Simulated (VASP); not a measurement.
# Results of a VASP single-point calculation on RbH (strained rocksalt)

POSCAR

```
Rb H
 1.0000000000000000
     0.0000000000000000    3.0021212682999998    2.9282690851000002
     3.0021212682999998    0.0000000000000000    2.9282690851000002
     3.0021212682999998    3.0021212682999998    0.0000000000000000
 Rb  H
   1   1
Cartesian
  0.0000000000000000  0.0000000000000000  0.0000000000000000
  3.0021212682999998  3.0021212682999998  2.9282690851000002
```

| Item | Value |
| --- | --- |
| gap between bands v and c | 3.31 eV |
| least direct gap | 3.31 eV |

Band v is the last that the valence electrons fill when counted band by band, and c is the next. Levels in eV from the top of v:

```tsv
point	v−1	v	c	c+1
Γ	-10.30	-1.88	7.41	7.43
X	-10.48	-0.81	4.97	5.86
K	-10.47	-0.50	4.79	5.79
L	-10.36	0.00	3.31	6.74
W	-10.52	-0.47	5.30	5.48
```

Task: Which of these levels of theory gave these results?
A. PBE
B. LDA
C. HSE06
D. PBE0
E. PBEsol
F. r²SCAN
G. PBE with spin–orbit coupling

Result: F.

The INCAR was:

```
NBANDS = 12
IBRION = -1
PREC = Accurate
SIGMA = 0.01
LASPH = .TRUE.
METAGGA = R2SCAN
ISIF = 2
NSW = 0
ISMEAR = 0
EDIFF = 1E-7
ENCUT = 520
ALGO = Normal
LCHARG = .FALSE.
LWAVE = .FALSE.
LREAL = .FALSE.
NELM = 120
```

Run time: the r2SCAN single point behind this (2 atoms in its input) took 87 s of wall time on one MPI rank of Intel Xeon Platinum 8488C. Launch command: `mpirun -np 1 vasp_std`. The host was shared with other jobs.
